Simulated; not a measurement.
Migration: a Cd vacancy in chalcopyrite CdGeP2, 63 atoms, charge −2

These are results of DFT, PBEsol, PAW, plane waves, not measurements.

Command:

```sh
dft run in.yaml --threads 8 --pin off --max-ram 118750MiB --runs-dir r --events-out ev --progress --plain --backend cuda --devices 0,
```

The input less its lattice and atoms:

```yaml
crystal:
  symmetry: { detect: false }
kpoints:
  mp_grid: { grid: [1, 1, 1], shift: [0.25, 0.25, 0.25] }
hamiltonian:
  xc: pbesol
total_charge: -2
scf:
  occupations: { method: fermi_dirac, width: 0.01 }
neb:
  images: 5
  f_tol: 0.06
  max_iterations: 90
  relax_end_points: true
```

First end, relaxed:

```xyz
63
Lattice="11.4269 -0.0007 -0.0003 -0.0007 11.4269 -0.0003 -0.0002 -0.0002 10.8379" Properties=species:S:1:pos:R:3 pbc="T T T"
Cd    0.0004    0.0168    0.0118
Cd   11.4246    5.7250    0.0000
Cd    5.7808    0.1416    0.1518
Cd    5.6485    5.6039    0.1215
Cd   11.4251    2.8517    2.7248
Cd   11.4142    8.5658    2.7191
Cd    5.7082    8.5644    2.7184
Cd    2.8695    0.0325    8.1581
Cd    2.8756    5.7095    8.1284
Cd    8.5390    0.0036    8.1321
Cd    8.5584    5.6921    8.1337
Cd    2.9603    2.7933    5.3081
Cd    2.8447    8.5785    5.4422
Cd    8.4344    2.9258    5.2974
Cd    8.5586    8.5598    5.4261
Ge   11.4260    0.0171    5.4089
Ge   11.4139    5.7004    5.3928
Ge    5.6639    0.0285    5.3550
Ge    5.7567    5.6633    5.3280
Ge    2.8969    0.0545    2.7496
Ge    2.8958    5.6914    2.6683
Ge    8.5286    0.0472    2.6680
Ge    8.5075    5.6438    2.7181
Ge    2.8991    2.9319    0.0600
Ge    2.8772    8.5821    0.0022
Ge    8.5567    2.8185    0.0332
Ge    8.5537    8.5788   10.8352
Ge    0.0009    2.8687    8.0886
Ge   11.4231    8.5795    8.1193
Ge    5.7115    2.8631    8.1152
Ge    5.7124    8.5713    8.1404
P     1.6088    1.4335    1.3499
P     1.6024    7.1483    1.3492
P     7.2433    1.6543    1.5767
P     7.3026    7.1221    1.3425
P     1.2880    1.4397    6.7334
P     1.2351    7.1204    6.7704
P     6.9511    1.4183    6.7423
P     6.9501    7.1122    6.7580
P     4.2185    4.1126    1.5882
P     4.1149   10.0220    1.3573
P     9.8318    4.2829    1.3373
P     9.8109   10.0016    1.3518
P     4.4669    1.3568    3.8566
P     4.2572    6.9715    4.0759
P     9.9619    1.2577    4.0681
P     9.9570    6.9377    4.0399
P     1.4473    4.4569    4.0587
P     1.4256   10.1810    4.0592
P     6.9064    4.2986    3.7884
P     7.1451   10.1701    4.0629
P     1.4210    4.1161    9.4754
P     1.4230    9.8284    9.4794
P     7.1303    4.1021    9.5005
P     7.0940    9.8654    9.5293
P     4.4571    4.2866    6.7403
P     4.4475   10.0085    6.7821
P    10.1202    4.2566    6.7140
P    10.1587   10.0059    6.7677
P     4.2911    1.6224    9.5166
P     4.3044    7.2802    9.5167
P     9.9967    1.5968    9.4594
P     9.9804    7.3191    9.4699
```

The last end differs by the jump below and was relaxed too.

Atom 12 (Cd) jumps. The converged band:

```
image  path length (Å)  energy (eV)  x of the mover (Å)  y (Å)  z (Å)
    0             0.00        0.000               2.960  2.793  5.308
    1             1.00        0.380               3.495  3.001  4.745
    2             2.01        0.764               4.139  3.241  4.137
    3             3.01        0.882               4.864  3.261  3.592
    4             3.63        0.749               5.136  3.197  3.307
    5             4.24        0.209               5.377  3.011  3.058
    6             4.86        0.000               5.595  2.799  2.835
```

Highest image (3):

```xyz
63
Lattice="11.4269 -0.0007 -0.0003 -0.0007 11.4269 -0.0003 -0.0002 -0.0002 10.8379" Properties=species:S:1:pos:R:3 pbc="T T T"
Cd    0.0008   11.4245    0.0080
Cd   11.3895    5.6832    0.0066
Cd    5.7211    0.1393    0.1605
Cd    5.6933    5.6474    0.0496
Cd    0.0756    2.9384    2.8676
Cd   11.3482    8.6181    2.7354
Cd    5.6932    8.6291    2.7053
Cd    2.7676    0.1421    8.0688
Cd    2.8871    5.5697    7.9802
Cd    8.5260   11.4102    8.1881
Cd    8.5504    5.6792    8.1729
Cd    4.8642    3.2608    3.5922
Cd    2.8309    8.5728    5.4719
Cd    8.5212    2.8455    5.4140
Cd    8.6451    8.4981    5.4726
Ge    0.0023    0.0593    5.4853
Ge    0.0303    5.6445    5.3891
Ge    5.7477   11.3159    5.4267
Ge    5.6830    5.7898    5.4814
Ge    2.7938   11.3916    2.7169
Ge    2.7221    5.8174    2.7368
Ge    8.4910    0.0488    2.7158
Ge    8.5339    5.6849    2.6968
Ge    2.8389    2.8729    0.0253
Ge    2.8416    8.5361   10.7778
Ge    8.5437    2.7809    0.0562
Ge    8.5451    8.5837    0.0119
Ge    0.0262    2.8109    8.0611
Ge   11.4195    8.5739    8.1362
Ge    5.6519    2.9000    8.0410
Ge    5.6705    8.5867    8.1970
P     1.5567    1.4457    1.3851
P     1.4909    7.2124    1.3258
P     7.1813    1.6320    1.5903
P     7.2802    7.1386    1.3556
P     1.3493    1.6052    6.5601
P     1.2174    7.1042    6.7815
P     6.9422    1.3833    6.7786
P     6.9541    7.1762    6.8452
P     4.0121    4.3436    1.4547
P     4.0472    9.9819    1.3043
P     9.8254    4.2446    1.3848
P     9.7681   10.0386    1.3580
P     4.7289    0.8355    3.5824
P     4.2575    7.0319    4.0544
P     9.9810    1.2505    4.0682
P     9.9951    6.9052    4.0573
P     1.6388    4.4037    4.2464
P     1.3753   10.1659    4.1164
P     7.0721    4.4939    4.1043
P     7.2298   10.0632    4.1163
P     1.4026    4.1045    9.4652
P     1.4314    9.8461    9.4416
P     7.1128    4.0589    9.4880
P     7.0575    9.8630    9.5793
P     4.3497    4.1083    6.4537
P     4.4051   10.0144    6.8397
P    10.1426    4.2733    6.7747
P    10.1571   10.0110    6.8121
P     4.2748    1.6266    9.4892
P     4.2422    7.2029    9.4429
P    10.0025    1.5898    9.4772
P     9.9714    7.3213    9.4914
```

Question: What are the barriers forward and back?

Answer: 0.882 eV forward and 0.882 eV back, at the single k point (¼, ¼, ¼) without its symmetry partners and without charge corrections. The one k point singles out an axis, so the ends can be distorted along it and jumps that symmetry makes equal can differ. The highest image climbed; that it is a first-order saddle isn't proved.

Time: 70 s of wall time on one NVIDIA GB300 with 8 processor threads, on a host shared with other runs; peak host memory 3.2 GiB.
